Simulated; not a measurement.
An input:

```yaml
crystal:
  lattice:
    - [0.0, 1.7865802179, 1.7865802179]
    - [1.7865802179, 0.0, 1.7865802179]
    - [1.7865802179, 1.7865802179, 0.0]
  atoms:
    - { symbol: Ni, position: [0.0, 0.0, 0.0] }
hamiltonian:
  xc: blyp
  pseudopotentials:
    kind: paw
    paw:
      Ni: "pseudopotentials/Ni.paw"
basis:
  ecutwfc: 420
  fft_grid_basis: typed
kpoints:
  mp_grid: { grid: [25, 25, 25], shift: [0, 0, 0] }
magnetization:
  spin_polarized: false
scf:
  occupations: { method: fermi_dirac, width: 0.1 }
```

and its output:

```
Engine: dft, x86_64-unknown-linux-gnu
Pseudopotentials: kind: paw
Pseudopotential: Ni, paw, valence charge 18, recommended cutoff 420 eV (normal) 
Functional definition: BLYP
  parameter beta = 0.0042
  parameter a = 0.04918
  parameter b = 0.132
  parameter c = 0.2533
  parameter d = 0.349
  exchange = b88_x(beta = beta)
  correlation = lyp_c(a = a, b = b, c = c, d = d)
Crystal: 1 atoms, lattice volume = 11.405 Å³
Basis set: ecut = 420 eV, 229 PW (Γ), exchange–correlation on 36×36×36 points (8 copies of the dense FFT grid, shifted against one another)
Bands: 13, of which v1, the nominal top of the filled ones, is band 9 counted from 1 (8 counted from 0)
Symmetry: 48 space group operations
Space group: Fm-3m (ITA 225), of the structure as read, at distance tolerance 2.3e-5 Å
k-points: 455 of 15625
Non-local potential: Ni, projectors of the file, l = 0: 3, l = 1: 2, l = 2: 3, l = 3: 1
PAW form: soft (Blöchl's): semilocal exchange-correlation on the pseudo side does not see the compensation charge
PAW frozen core: Ni, regenerated for the run's functional, and the local potential with it (the file was generated under x = pbe(κ = 0.804, μ = 0.2195149727645171), c = pbe(β = 0.06672455060314922))
PAW one-centre angular grid: Ni, 590 points (default); XC on 64 Gauss nodes
Initial density: superposition of atomic densities (neutral atoms: chi_scale 0, normalization atom), corrected by the library's trained network
Initial wavefunctions: pseudopotential atomic-orbital guess
Functional: x = b88, c = lyp
SCF iter   1: F=—  HF=-5848.283765 eV  |F-HF|=—  |Δ(HF+E_count)|=         —  Δρ=2.95e-2  dr2=6.71e-2  ethr=1.77e-3  ⟨swp⟩=5.3  Hψ=31555  notcnv=0
SCF iter   2: F=—  HF=-5848.273784 eV  |F-HF|=—  |Δ(HF+E_count)|=   9.98e-3  Δρ=5.09e-3  dr2=2.49e-3  ethr=3.73e-4  ⟨swp⟩=2.0  Hψ=11127  notcnv=0
SCF iter   3: F=—  HF=-5848.273601 eV  |F-HF|=—  |Δ(HF+E_count)|=   1.83e-4  Δρ=2.04e-3  dr2=3.75e-4  ethr=1.38e-5  ⟨swp⟩=1.0  Hψ=5915  notcnv=0
SCF iter   4: F=—  HF=-5848.273587 eV  |F-HF|=—  |Δ(HF+E_count)|=   1.45e-5  Δρ=1.35e-4  dr2=9.17e-7  ethr=2.09e-6  ⟨swp⟩=1.1  Hψ=6235  notcnv=0
SCF iter   5: F=—  HF=-5848.273585 eV  |F-HF|=—  |Δ(HF+E_count)|=   1.51e-6  Δρ=2.46e-5  dr2=1.70e-8  ethr=5.09e-9  ⟨swp⟩=2.1  Hψ=9564  notcnv=0
SCF iter   6: F=-5848.273585 eV  HF=-5848.273585 eV  |F-HF|=2.23e-9  |Δ(HF+E_count)|=   1.17e-8  Δρ=4.27e-6  dr2=8.49e-10  ethr=9.44e-11  ⟨swp⟩=1.4  Hψ=17259  notcnv=0
SCF 1 converged in 6 iterations: F = -5848.273585 eV  dr2 = 8.49e-10
SCF converged after 6 iterations
Free energy (F): -5848.273585 eV
Harris-Foulkes:  -5848.273585 eV  (|F-HF|=2.23e-9)
Internal energy: -5848.184044 eV  (E = F + TS)
E sigma→0 (E₀):  -5848.228814 eV
Entropy (-TS):   -0.089541 eV (-89.541 meV/atom)
Fermi energy:    17.384330 eV
--- Per-component energies (eV) ---
  E_band       = -291.630467
  E_kinetic    = 282.798683
  E_local      = -3516.978177  (includes V_loc(G=0)·N_el)
  E_nonlocal   = 632.378480
  E_hartree    = 1471.620650
  E_xc         = -82.866990
  E_vxc        = -106.629004  (∫ρ·V_xc dr)
  E_paw        = -1641.907602  (= ΣΔE_a)
  E_vpaw       = -526.444315  (= ΣTr[D̂ρ^β])
  E_aug_tail   = 0.000409  (compensation charges beyond the density's cutoff)
  E_ewald      = -2993.233335
  E_core_change = 0.003837  (= ΣΔE_core)
  E_smearing   = -0.089541  (= −TS)
  E_closure    = -0.000000  (closes the sum)
  Σ components = -5848.273585   (vs F -5848.273585, Δ=0.00e0)
```

The run behind this needed 6.5 s (wall time) on one thread (processor not recorded). The program was a development build.
